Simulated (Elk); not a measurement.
**Eigenvalues along a path: a virtual crystal with nuclear charges 42.75**

```
cell (Å)
  -1.5757 1.5757 1.5757
  1.5757 -1.5757 1.5757
  1.5757 1.5757 -1.5757
atom  nuclear charge  fractional position
  1  42.75  0.0000 0.0000 0.0000
```

The cell is a prototype at a set volume, not relaxed; it needn't be the stable phase.

Level of theory: DFT with LDA, scalar-relativistic, in Elk 11.2.3 (with local patches); a Γ-centred 17×17×17 k mesh, Fermi–Dirac smearing of 0.054 eV, R·Kmax = 7.5, lmax = 8, sphere radii Z=42.75 2.45 bohr, no spin polarisation. all-electron APW+lo with Dirac cores.

Fractional nuclear charges stand for the mean of neighbouring elements (virtual-crystal approximation).

Elk's basis wasn't converged run by run.

Path points, in fractions of the reciprocal vectors: Γ (0.000, 0.000, 0.000), H (0.500, -0.500, 0.500), N (0.000, 0.000, 0.500), P (0.250, 0.250, 0.250). The distance column jumps between branches of the path. Levels in eV from the Fermi level; bands 5 to 10, counted from the lowest band of the run. The gap is zero.

```
# k(1/Å) point b5 b6 b7 b8 b9 b10
0.000 Γ -7.56 -2.04 -2.04 -2.04 0.66 0.66
0.199 - -7.35 -2.04 -2.04 -1.95 0.43 0.75
0.399 - -6.76 -2.03 -2.03 -1.68 -0.20 0.99
0.598 - -5.88 -1.96 -1.96 -1.25 -1.10 1.33
0.797 - -4.91 -2.09 -1.73 -1.73 -0.67 1.74
0.997 - -4.19 -3.06 -1.31 -1.31 0.01 2.32
1.196 - -4.04 -3.94 -0.65 -0.65 0.76 3.31
1.396 - -4.65 -4.42 0.23 0.23 1.52 4.78
1.595 - -5.19 -5.00 1.26 1.26 2.15 6.51
1.794 - -5.51 -5.45 2.27 2.27 2.59 8.09
1.994 H -5.62 -5.62 2.74 2.74 2.74 8.80
2.195 - -5.49 -5.46 2.09 2.24 2.78 8.65
2.397 - -5.16 -4.99 0.70 1.08 2.86 8.16
2.598 - -4.77 -4.22 -0.76 -0.05 2.99 7.28
2.799 - -4.68 -3.17 -2.04 -0.55 3.13 6.02
3.001 - -5.01 -3.02 -1.90 -0.24 3.26 4.49
3.202 - -5.42 -3.63 -0.44 0.38 2.83 3.36
3.403 N -5.58 -3.84 0.69 1.14 1.20 3.39
3.605 - -5.51 -3.76 0.28 0.87 1.13 2.97
3.806 - -5.37 -3.55 -0.87 0.58 1.01 1.96
4.008 - -5.42 -3.21 -1.88 0.31 0.76 0.89
4.209 - -5.98 -2.81 -2.20 -0.37 0.16 0.77
4.410 - -6.76 -2.42 -2.11 -1.26 0.25 0.71
4.612 - -7.35 -2.15 -2.04 -1.85 0.52 0.67
4.813 Γ -7.56 -2.04 -2.04 -2.04 0.66 0.66
5.016 - -7.35 -2.11 -2.11 -1.80 0.60 0.60
5.220 - -6.74 -2.37 -2.37 -1.10 0.49 0.49
5.423 - -5.86 -2.76 -2.76 0.08 0.50 0.50
5.626 - -4.86 -3.18 -3.18 0.63 0.63 1.69
5.829 - -3.87 -3.48 -3.48 0.84 0.84 3.62
6.032 - -3.59 -3.59 -3.07 1.04 1.04 5.64
6.235 - -3.51 -3.51 -2.69 1.21 1.21 7.57
6.438 - -3.28 -3.28 -2.87 1.30 1.30 8.98
6.540 P -3.13 -3.13 -3.13 1.31 1.31 9.04
6.641 - -3.44 -2.99 -2.99 1.30 1.30 9.05
6.845 - -4.02 -2.76 -2.76 1.20 1.20 9.17
7.048 - -4.24 -2.76 -2.76 1.10 1.10 9.35
7.251 - -3.93 -3.10 -3.10 1.12 1.12 9.41
7.454 - -3.72 -3.72 -3.04 1.35 1.35 9.56
7.657 - -4.44 -4.44 -1.62 1.74 1.74 9.55
7.860 - -5.06 -5.06 0.15 2.19 2.19 9.29
8.063 - -5.47 -5.47 1.91 2.59 2.59 8.96
8.267 H -5.62 -5.62 2.74 2.74 2.74 8.80
9.993 P -3.13 -3.13 -3.13 1.31 1.31 9.04
10.093 - -3.36 -3.21 -2.85 1.29 1.31 9.04
10.292 - -3.73 -3.67 -2.14 1.14 1.28 8.26
10.492 - -4.48 -3.81 -1.21 0.96 1.25 6.56
10.691 - -5.15 -3.84 -0.12 0.80 1.22 4.94
10.890 - -5.53 -3.84 0.70 0.92 1.20 3.63
10.990 N -5.58 -3.84 0.69 1.14 1.20 3.39
```

Cost: the Elk run behind this took 24 s on one thread of Arm Neoverse N1. The command was `OMP_NUM_THREADS=1 elk`. The host was shared with other jobs, which can slow a run.
